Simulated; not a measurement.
# Relaxing tantalum (simple cubic)

The calculation used an electronic-structure code, DFT, PBEsol, plane waves (420 eV) with PAW, scalar-relativistic. The PAW files were generated under PBE, with cores re-solved for the functional.

k-point mesh 12×12×12, Fermi-Dirac smearing 0.1 eV, no spin polarisation. Cell and atoms relax.

Starting structure:

```yaml
crystal:
  lattice:
    - [2.6919965271, 0.0, 0.0]
    - [0.0, 2.6919965271, 0.0]
    - [0.0, 0.0, 2.6919965271]
  atoms:
    - { symbol: Ta, position: [0.0, 0.0, 0.0] }
hamiltonian:
  xc: pbesol
  pseudopotentials:
    kind: paw
    paw:
      Ta: "pseudopotentials/Ta.paw"
basis:
  ecutwfc: 420
  fft_grid_basis: typed
kpoints:
  mp_grid: { grid: [12, 12, 12], shift: [0, 0, 0] }
magnetization:
  spin_polarized: false
scf:
  occupations: { method: fermi_dirac, width: 0.1 }
relax:
  max_steps: 60
  f_tol: 0.01
  cell: {}
```

**Question.** The pressure at the start is 2.8 GPa. By how much does the volume change?

**Answer.** From 19.51 to 19.85 Å³ per atom, 1.8 %. The final cell has a = 2.708 Å.

**Question.** How much energy does the relaxation gain?

**Answer.** 3.0 meV per atom.

The PBEsol relaxation behind this took 2.9 s on 2 threads of Arm Neoverse V1. Launch command: `dft run input.yaml --threads 2 --pin off --max-ram 5120MiB --backend cpu --events-out ev --progress --plain --runs-dir out`. The host was shared, so the time is rough. The program was a development build.
